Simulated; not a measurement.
The calculation used DFT PBE, scalar-relativistic, plane waves, PAW. Cutoff 420 eV, Γ-centred meshes of about 0.25 Å⁻¹ or finer for metals and 0.3 Å⁻¹ for insulators (2π included), Gaussian smearing. No spin polarisation.

All energies are static (0 K, no zero-point motion).

Two relaxed structures of Si2BiTe5:

A.

```
CELL_PARAMETERS angstrom
4.02631 0.00000 0.00000
-2.01316 3.48689 0.00000
0.00000 0.00000 17.29772
ATOMIC_POSITIONS crystal
Si 0.33333 0.66667 0.40003
Si 0.66667 0.33333 0.59997
Bi 0.00000 0.00000 0.00000
Te 0.00000 0.00000 0.50000
Te 0.33333 0.66667 0.68496
Te 0.66667 0.33333 0.31504
Te 0.66667 0.33333 0.88181
Te 0.33333 0.66667 0.11819
```

B.

```
CELL_PARAMETERS angstrom
-4.63037 4.63037 3.17859
4.63037 -4.63037 3.17859
4.63037 4.63037 -3.17859
ATOMIC_POSITIONS crystal
Si 0.75000 0.25000 0.50000
Si 0.25000 0.75000 0.50000
Bi 0.50000 0.50000 0.00000
Te 0.36380 0.82244 0.18624
Te 0.63620 0.17756 0.81376
Te 0.82244 0.63620 0.45864
Te 0.17756 0.36380 0.54136
Te 0.00000 0.00000 0.00000
```

**Question.** Which would you expect to be lower, and how large is the difference?

**Answer.** A is lower, by 76 meV/atom. A has space group P-3m1 (No. 164), 30.4 Å³/atom and no gap on its mesh; B has space group I4/m (No. 87), 34.1 Å³/atom and no gap. Counting Te atoms around Bi and Si (those within 1.25 times the shortest such distance or 1.15 times the sum of covalent radii), A has Si 6, Bi 6 and B has Si 4, Bi 6. Even the lower one lies +0.04 eV/atom against the reference forms of the elements (uncorrected), so neither is stable at this level. In A, around Si lie 6 Te at 2.75–2.90 Å; Bi is surrounded by 6 Te at 3.10 Å; Te on a site of symmetry -3m is surrounded by 6 Si at 2.90 Å; 2 more sites not described. In B, around Si lie 4 Te at 2.61 Å and 2 Si at 3.18 Å; Bi has 6 Te at 3.18–3.24 Å; Te on a site of symmetry m has 2 Si at 2.61 Å, 1 Bi at 3.24 Å and 1 Te at 3.75 Å; 1 more site not described. Both come from trial cells of a structure search, whose lowest cell (P3m1, 29.8 Å³/atom) lies 18 meV/atom below the lower of the two.

Weakly bound directions are ill-defined at this level, which has no dispersion term (P-3m1), and this can change margins and order among such cells. Spin–orbit coupling, which can matter for Bi and Te, is left out. In P-3m1, I4/m an odd number of electrons in the primitive cell allows no gap without spin; a larger cell or a magnetic state could open one. Cells relaxed within their symmetry can be saddle points. Some structure types and database cells were kept out of the candidates from the start, so a known form may be missing.

Structure A is the denser of the two and divides into Te–Bi–Te and Te–Si–Te–Si–Te slabs that meet through tellurium faces. B instead has edge-sharing SiTe4 tetrahedra, the more usual surroundings for silicon, in a more open packing. The preference for A therefore doesn't come from stronger individual Si–Te bonds: its six contacts are long, and suggest delocalised, electron-poor p bonding. Better packing and the higher coordination of silicon probably outweigh the shorter bonds of B.

Neither structure suits the composition electronically. With telluride ions and trivalent bismuth, silicon would need an average charge between three and four, and neither cell has the Te–Te or Si–Si bonds that could absorb the mismatch; the Si–Si contact of 3.18 Å in B is too long for a normal single bond. This probably contributes to the poor stability. Even the lowest cell of the search stays above the elements, and the known binary tellurides of bismuth and silicon would be a stricter test still.

Cost: 3 of the runs behind this (PBE cell relaxation; inputs of 8 atoms) took 4.6 to 10 min of wall time each, on one thread of Intel Xeon at 2.5 GHz (Skylake/Cascade Lake). Launch command: `dft run input.yaml --threads 1 --pin off --max-ram 2560MiB --backend cpu --events-out ev --progress --plain --runs-dir out`. The hosts were shared, and the program was a development build.
